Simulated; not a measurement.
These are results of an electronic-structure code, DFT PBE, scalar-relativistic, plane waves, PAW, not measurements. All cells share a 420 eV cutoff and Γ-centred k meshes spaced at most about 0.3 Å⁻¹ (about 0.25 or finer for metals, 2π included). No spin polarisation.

Temperature and zero-point effects are left out.

Compare these two cells of AlIn₇, each relaxed at this level.

A.

```
Al In
1.0
     3.22378    0.00000    0.00000
     0.00000    3.22378    0.00000
     0.00000    0.00000   40.23364
Al In
2 14
Cartesian
  0.0000 1.6119 39.4157
  1.6119 0.0000 0.8179
  0.0000 1.6119 29.3366
  1.6119 0.0000 31.9591
  0.0000 1.6119 24.0759
  1.6119 0.0000 21.4356
  1.6119 0.0000 10.8971
  0.0000 1.6119 13.5240
  1.6119 0.0000 16.1577
  0.0000 1.6119 18.7980
  1.6119 0.0000 5.6199
  0.0000 1.6119 2.9698
  0.0000 1.6119 8.2745
  1.6119 0.0000 26.7096
  0.0000 1.6119 34.6138
  1.6119 0.0000 37.2638
```

B.

```
Al In
1.0
     6.68919    0.00000    0.00000
    -3.34460    5.79301    0.00000
     0.00000    0.00000    5.45219
Al In
1 7
Direct
  0.66667 0.33333 0.50000
  0.16641 0.33281 0.50000
  0.66719 0.83359 0.50000
  0.16641 0.83359 0.50000
  0.82955 0.17045 0.00000
  0.34090 0.17045 0.00000
  0.82955 0.65910 0.00000
  0.33333 0.66667 0.00000
```

Question: Which is lower in energy, and by how much?

Answer: A is lower, by 42 meV/atom. A has Al and In ordered on fcc sites, space group P4/nmm (No. 129), 26.1 Å³/atom and no gap on its mesh; B has Al and In ordered on hcp sites, space group P-6m2 (No. 187), 26.4 Å³/atom and no gap. Counting all near atoms (those within 1.25 times the shortest distance at each site; a plus sign parts nearer from farther groups; a slash parts the counts of unlike sites), A has Al 4+8, In 12/13 and B has Al 12, In 12. Even the lower one lies +0.03 eV/atom against the reference forms of the elements (uncorrected), so neither is stable at this level. In A, around Al lie 4 Al at 2.81 Å, 4 In at 3.13 Å, 4 Al at 3.22 Å and 1 In at 3.79 Å; In on its first site has 4 In at 3.22 Å and 8 In at 3.47–3.48 Å; around In on its second site lie 4 In at 3.22 Å and 8 In at 3.47–3.50 Å; 5 more sites not described. In B, around Al lie 12 In at 3.32–3.34 Å; In on a site of symmetry mm2 is surrounded by 10 In at 3.34–3.35 Å and 2 Al at 3.34 Å; In on a second site of symmetry mm2 is surrounded by 10 In at 3.27–3.42 Å and 2 Al at 3.32 Å; 1 more site not described. Both come from invented guesses.

Cells relaxed within their symmetry can be saddle points.
